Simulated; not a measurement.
Input

```yaml
crystal:
  lattice:
    - [2.6287480056, 0.0, 0.0]
    - [0.0, 2.6287480056, 0.0]
    - [0.0, 0.0, 2.6287480056]
  atoms:
    - { symbol: Zn, position: [0.0, 0.0, 0.0] }
hamiltonian:
  xc: pbe
  pseudopotentials:
    kind: paw_fr
    paw:
      Zn: "pseudopotentials/Zn.paw"
basis:
  ecutwfc: 420
  fft_grid_basis: typed
kpoints:
  mp_grid: { grid: [12, 12, 12], shift: [0, 0, 0] }
magnetization:
  noncollinear: true
  spin_orbit: true
scf:
  occupations: { method: fermi_dirac, width: 0.1 }
```

and its output:

```
Engine: dft, x86_64-unknown-linux-gnu
Pseudopotentials: kind: paw_fr
Pseudopotential: Zn, paw_fr, valence charge 12, recommended cutoff 420 eV (normal) 
Functional definition: PBE
  parameter kappa = 0.804
  parameter beta = 0.06672455060314922
  exchange = pbe_x(kappa = kappa, mu = beta*pi^2/3)
  correlation = pbe_c(beta = beta)
non-collinear run that drives no moment, with spin-orbit: no starting moment large enough to seed its density (crystal.atoms[].spin), no starting occupations that ask for one, no magnetisation constraint and no magnetic field, so the semilocal B_xc is pinned to zero
Crystal: 1 atoms, lattice volume = 18.165 Å³
Basis set: ecut = 420 eV, 365 PW (Γ)
Bands: 20, of which v1, the nominal top of the filled ones, is band 12 counted from 1 (11 counted from 0)
Symmetry: 48 space group operations + 48 with time reversal
Magnetic group: BNS 221.93 (UNI 1595), of the structure as read, at distance tolerance 2.6e-5 Å
k-points: 84 of 1728
Projection manifold: j_resolved (fully-relativistic pseudo-atomic orbitals)
Non-local potential: Zn, projectors of the file, l = 0: 2, l = 1: 4, l = 2: 6, l = 3: 2
PAW form: soft (Blöchl's): semilocal exchange-correlation on the pseudo side does not see the compensation charge
PAW one-centre angular grid: Zn, 590 points (default); XC on 64 Gauss nodes
Initial density: superposition of atomic densities (chi_scale 0.1, normalization cell)
Initial wavefunctions: pseudopotential atomic-orbital guess
Functional: x = pbe(κ = 0.804, μ = 0.2195149727645171), c = pbe(β = 0.06672455060314922)
SCF iter   1: F=—  HF=-3318.949527 eV  |F-HF|=—  |Δ(HF+E_count)|=         —  Δρ=3.90e-2  dr2=2.53e-1  dr2_m=0.00e0 (ungated)  ethr=3.10e-3  |M|=0.00e0 ∫|m|=0.00e0 μB  |m|>n=0.0e0 m-floor=0.0e0 τ_xc=0.0e0  β_m=0.30  ⟨swp⟩=5.4  Hψ=4285  notcnv=0  defer=18
SCF iter   2: F=—  HF=-3318.896094 eV  |F-HF|=—  |Δ(HF+E_count)|=   5.34e-2  Δρ=1.86e-2  dr2=7.56e-2  dr2_m=0.00e0 (ungated)  ethr=2.11e-3  |M|=0.00e0 ∫|m|=0.00e0 μB  |m|>n=0.0e0 m-floor=0.0e0 τ_xc=0.0e0  β_m=0.39  ⟨swp⟩=3.0  Hψ=1738  notcnv=0  defer=198
SCF iter   3: F=—  HF=-3318.874488 eV  |F-HF|=—  |Δ(HF+E_count)|=   2.16e-2  Δρ=7.85e-3  dr2=1.20e-2  dr2_m=0.00e0 (ungated)  ethr=6.30e-4  |M|=0.00e0 ∫|m|=0.00e0 μB  |m|>n=0.0e0 m-floor=0.0e0 τ_xc=0.0e0  β_m=0.57  ⟨swp⟩=2.1  Hψ=950  notcnv=0  defer=198
SCF iter   4: F=—  HF=-3318.870242 eV  |F-HF|=—  |Δ(HF+E_count)|=   4.25e-3  Δρ=2.61e-3  dr2=4.23e-4  dr2_m=0.00e0 (ungated)  ethr=1.00e-4  |M|=0.00e0 ∫|m|=0.00e0 μB  |m|>n=0.0e0 m-floor=0.0e0 τ_xc=0.0e0  β_m=0.79  ⟨swp⟩=2.5  Hψ=1559  notcnv=0  defer=198
SCF iter   5: F=—  HF=-3318.870542 eV  |F-HF|=—  |Δ(HF+E_count)|=   3.01e-4  Δρ=2.16e-4  dr2=8.29e-6  dr2_m=0.00e0 (ungated)  ethr=3.52e-6  |M|=0.00e0 ∫|m|=0.00e0 μB  |m|>n=0.0e0 m-floor=0.0e0 τ_xc=0.0e0  β_m=0.79  ⟨swp⟩=2.0  Hψ=1192  notcnv=0  defer=198
SCF iter   6: F=—  HF=-3318.870541 eV  |F-HF|=—  |Δ(HF+E_count)|=   1.05e-6  Δρ=4.47e-5  dr2=2.76e-7  dr2_m=0.00e0 (ungated)  ethr=6.91e-8  |M|=0.00e0 ∫|m|=0.00e0 μB  |m|>n=0.0e0 m-floor=0.0e0 τ_xc=0.0e0  β_m=0.87  ⟨swp⟩=1.9  Hψ=957  notcnv=0  defer=198
SCF iter   7: F=-3318.870541 eV  HF=-3318.870541 eV  |F-HF|=1.73e-11  |Δ(HF+E_count)|=   4.52e-9  Δρ=1.10e-6  dr2=1.41e-10  dr2_m=0.00e0 (ungated)  ethr=8.33e-10  |M|=0.00e0 ∫|m|=0.00e0 μB  |m|>n=0.0e0 m-floor=0.0e0 τ_xc=0.0e0  ⟨swp⟩=2.8  Hψ=1830  notcnv=0
SCF 1 converged in 7 iterations: F = -3318.870541 eV  dr2 = 1.41e-10
SCF converged after 7 iterations
Magnetization: |M| = 0.0000 μB,  M = (+0.0000, +0.0000, +0.0000) μB
Absolute magnetization: 0.0000 μB (∫|m|)
  site 0: m = (+0.0000, +0.0000, +0.0000) μB, |m| = 0.0000 μB  (R = 1.08 Å)
Free energy (F): -3318.870541 eV
Harris-Foulkes:  -3318.870541 eV  (|F-HF|=1.73e-11)
Internal energy: -3318.857092 eV  (E = F + TS)
E sigma→0 (E₀):  -3318.863816 eV
Entropy (-TS):   -0.013450 eV (-13.450 meV/atom)
Fermi energy:    8.420643 eV
--- Per-component energies (eV) ---
  E_band       = 22.138682
  E_kinetic    = 130.346447
  E_local      = -1682.153320  (includes V_loc(G=0)·N_el)
  E_nonlocal   = 610.606703
  E_hartree    = 703.327641
  E_xc         = -137.162068
  E_vxc        = -51.776955  (∫ρ·V_xc dr)
  E_paw        = -1824.796017  (= ΣΔE_a)
  E_vpaw       = -391.539506  (= ΣTr[D̂ρ^β])
  E_aug_tail   = -0.000387  (compensation charges beyond the density's cutoff)
  E_ewald      = -1119.026090
  E_smearing   = -0.013450  (= −TS)
  E_closure    = 0.000000  (closes the sum)
  Σ components = -3318.870541   (vs F -3318.870541, Δ=0.00e0)
```

Timing: the run behind this took 6.4 s (wall time) on one thread (processor not recorded). The program was a development build.
